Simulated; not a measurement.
Method: DFT PBE, scalar-relativistic, plane waves, PAW. Cutoff 420 eV, Γ-centred meshes of about 0.25 Å⁻¹ or finer for metals and 0.3 Å⁻¹ for insulators (2π included), Gaussian smearing. No spin polarisation.

These are static total energies at zero pressure.

Two forms of BiTe2O were relaxed alike.

A.

Space group Pmc2_1 (No. 26). a = 3.928 Å, b = 7.729 Å, c = 7.827 Å, α = 90.00°, β = 90.00°, γ = 90.00°
```csv
atom,site,symmetry,x,y,z
Bi,2b,m..,0.5000,0.4632,0.4223
Te,2a,m..,0.0000,0.6970,0.6711
Te,2b,m..,0.5000,0.8186,0.2532
O,2a,m..,0.0000,0.2138,0.6533
```

B.

Space group Imm2 (No. 44). a = 3.751 Å, b = 6.171 Å, c = 9.377 Å, α = 90.00°, β = 90.00°, γ = 90.00°
| atom | site | symmetry | x | y | z |
| --- | --- | --- | --- | --- | --- |
| Bi | 2a | mm2 | 0.5000 | 0.5000 | 0.9884 |
| Te | 2b | mm2 | 0.0000 | 0.5000 | 0.6151 |
| Te | 2a | mm2 | 0.5000 | 0.5000 | 0.3751 |
| O | 2a | mm2 | 0.5000 | 0.5000 | 0.7582 |

Problem. Which would you expect to be lower, and how large is the difference?

Solution. A is lower, by 15 meV/atom. A has space group Pmc2_1 (No. 26), 29.7 Å³/atom and no gap on its mesh; B has space group Imm2 (No. 44), 27.1 Å³/atom and no gap. Counting Bi or Te atoms around O (for each partner element, those within 1.25 times its shortest distance or 1.15 times the sum of covalent radii, where it is the nearest in units of that sum or under 1.3), A has O 2 and B has O 3. B holds Te–Te chains (shortest 2.93 Å); in A the shortest Te–Te distance is 3.93 Å. In A, Bi has 3 Te at 3.04–3.05 Å, 2 O at 3.29 Å, 3 Te at 3.30–3.38 Å, 2 O at 3.81 Å and 4 Bi at 3.93–3.95 Å; Te on its first site has 2 Bi at 3.04 Å and 2 Bi at 3.30 Å; O is surrounded by 2 Te at 2.13 Å, 2 Bi at 3.29 Å, 2 Te at 3.74–3.84 Å and 2 Bi at 3.81 Å; 1 more site not described. In B, Bi is surrounded by 1 O at 2.16 Å; Te on its first site has 2 O at 2.31 Å and 2 Te at 2.93 Å; around O lie 1 Bi at 2.16 Å and 2 Te at 2.31 Å; 1 more site not described. Both come from trial cells of a structure search.

For metals, differences of a few meV/atom aren't resolved. No dispersion correction is applied, so the spacing and binding between layers, chains or molecules are poorly described (Pmc2_1), and this can change margins and order among such cells. Spin–orbit coupling, which can matter for Bi and Te, is left out. In Imm2 an odd number of electrons in the primitive cell allows no gap without spin; a larger cell or a magnetic state could open one. A has imaginary phonons (to 177i cm⁻¹), so it is a saddle point at this level. Other cells relaxed within their symmetry can be saddle points.

Wall time of the runs, where recorded: PBE cell relaxation (2 runs, 4 to 8 atoms), 53 s to 3.8 min each on 1 to 4 threads; PBE phonon run, 12 min on 3 threads. They ran on Intel Xeon Platinum 8488C (Sapphire Rapids). Launch command of the longest: `dft run input.yaml --threads 3 --pin off --max-ram 7680MiB --backend cpu --events-out ev --progress --plain --runs-dir out`. This isn't a like-for-like benchmark. The hosts were shared, and the program was a development build.
